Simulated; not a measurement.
BCl3, settings compared

Input:

```yaml
crystal:
  lattice:
    - [0.0, 6.669886, 0.0]
    - [5.812677, -3.334943, 0.0]
    - [-1.810774, 3.334943, -5.571286]
  atoms:
    - { symbol: Cl, position: [0.7369, 0.0, 0.0] }
    - { symbol: Cl, position: [0.2631, 0.0, 0.0] }
    - { symbol: Cl, position: [0.30765, 0.1744, 0.5591] }
    - { symbol: Cl, position: [0.69235, 0.8256, 0.4409] }
    - { symbol: Cl, position: [0.17873, 0.55276, 0.1953] }
    - { symbol: Cl, position: [0.82127, 0.44724, 0.8047] }
    - { symbol: B, position: [0.34131, 0.91264, 0.23002] }
    - { symbol: B, position: [0.65869, 0.08736, 0.76998] }
  symmetry: { tolerance: 0.0003 }
kpoints:
  mp_grid: { grid: [4, 4, 4], shift: [0, 0, 0] }
magnetization:
  spin_polarized: false
scf:
  occupations: { method: fermi_dirac }
hamiltonian:
  pseudopotentials: { kind: paw }
  xc: pbe
basis:
  ecutwfc: 420
output:
  forces: true
  stress: true
  eigenvalues: true
```

Launch command:

```bash
dft run input.yaml --threads 1 --pin off --max-ram 2560MiB --backend cpu --events-out ev --progress --plain --runs-dir out
```

Origin of the cell: a known structure type with other elements, at an estimated volume, so it need not be a known compound.

The smearing width isn't typed, so it takes its default of 0.1 eV.

Output of this run (shortened):

```
Pseudopotentials: kind: paw
Pseudopotential: Cl, paw, valence charge 7, recommended cutoff 420 eV (normal), Cl.paw
Pseudopotential: B, paw, valence charge 3, recommended cutoff 420 eV (normal), B.paw
Functional definition: PBE
  exchange = pbe_x(kappa = kappa, mu = beta*pi^2/3)
  correlation = pbe_c(beta = beta)
Crystal: 8 atoms, lattice volume = 215.998 Å³
Basis set: ecut = 420 eV, 4239 PW (Γ), exchange–correlation on 90×90×96 points (8 copies of the dense FFT grid, shifted against one another)
Bands: 32, of which v1, the nominal top of the filled ones, is band 24 counted from 1 (23 counted from 0)
Symmetry: 4 space group operations
Space group: C2/m (ITA 12), of the structure as read, at distance tolerance 1.8e-3 Å
k-points: 24 of 64
[… 4 lines left out …]
Initial density: superposition of atomic densities (neutral atoms: chi_scale 0, normalization atom), corrected by the library's trained network
Functional: x = pbe(κ = 0.804, μ = 0.219515), c = pbe(β = 0.066725)
SCF iter   1: F=—  HF=-6792.078855 eV  Δρ=1.14e-3  dr2=2.30e-3
SCF iter   2: F=—  HF=-6792.074735 eV  Δρ=6.46e-4  dr2=6.44e-4
SCF iter   3: F=—  HF=-6792.074944 eV  Δρ=2.66e-4  dr2=1.29e-4
SCF iter   4: F=—  HF=-6792.075035 eV  Δρ=8.75e-5  dr2=2.72e-5
SCF iter   5: F=—  HF=-6792.074938 eV  Δρ=3.29e-5  dr2=3.24e-6
SCF iter   6: F=—  HF=-6792.074939 eV  Δρ=9.24e-6  dr2=2.44e-7
SCF iter   7: F=-6792.074939 eV  HF=-6792.074939 eV  Δρ=3.05e-6  dr2=2.12e-8
SCF 1 converged in 7 iterations: F = -6792.074939 eV  dr2 = 2.12e-8
SCF converged after 7 iterations
Free energy (F): -6792.074939 eV
Harris-Foulkes:  -6792.074939 eV  (|F-HF|=8.69e-10)
Internal energy: -6792.074938 eV  (E = F + TS)
E sigma→0 (E₀):  -6792.074939 eV
Entropy (-TS):   -0.000000 eV (-0.000 meV/atom)
Fermi energy:    1.216832 eV
--- Per-component energies (eV) ---
  E_band       = -253.206845
  E_kinetic    = 1023.521039
  E_local      = -1851.121711  (includes V_loc(G=0)·N_el)
  E_nonlocal   = 192.723087
  E_hartree    = 576.800098
  E_xc         = -691.741909
  E_vxc        = -788.131004  (∫ρ·V_xc dr)
  E_paw        = -4110.079765  (= ΣΔE_a)
  E_vpaw       = 16.199746  (= ΣTr[D̂ρ^β])
  E_aug_tail   = 0.000545  (compensation charges beyond the density's cutoff)
  E_ewald      = -1932.176323
  E_smearing   = -0.000000  (= −TS)
  Σ components = -6792.074939   (vs F -6792.074939, Δ=0.00e0)
--- Forces (eV/Å), atoms counted from 1 ---
  atom   1  Cl     0.000000    -2.464935     0.000000
  atom   2  Cl     0.000000     2.464935     0.000000
  atom   3  Cl    -1.619583     0.000000     3.222051
  atom   4  Cl     1.619583     0.000000    -3.222051
  atom   5  Cl     3.802339     0.000000    -0.415424
  atom   6  Cl    -3.802339     0.000000     0.415424
  atom   7  B     -0.428727     0.000000    -0.569126
  atom   8  B      0.428727     0.000000     0.569126
  max |Σ_I F_I| component: 0.00e0 eV/Å
--- Stress (GPa, compression-positive) ---
      -14.636151       0.000000       2.475126
        0.000000      -4.040990       0.000000
        2.475125       0.000000     -12.168188
  P = ⅓ Tr σ = -10.2818 GPa (-102.818 kbar)
```

The same input was run again with these changes:

1. `hamiltonian.xc` pbe → rpbe
2. `kpoints.mp_grid.grid` [4, 4, 4] → [3, 3, 3]
3. `scf.eigensolver.kind` default → davidson; `basis.precision` default → f64
4. `scf.max_iter` default → 5

```
 run                end  SCF iterations  P (GPa)  max force component (eV/Å)  moment (μB)  ΔE(σ→0) (meV/atom)
base          converged               7   -10.28                       3.802            –                   0
   1          converged               7    -8.84                       3.772            –                   –
   2          converged               7   -10.28                       3.802            –                0.09
   3          converged               7   -10.28                       3.802            –                0.00
   4  SCF not converged               5        –                           –            –                   –
```

Energies are compared only where functional, datasets, charge and starting cell are the same.

Run 1: forces of this functional can be a tenth off on datasets made under PBE.

The base run took 10 s of wall time on 1 CPU thread(s) of a shared host, from the program's own first density.
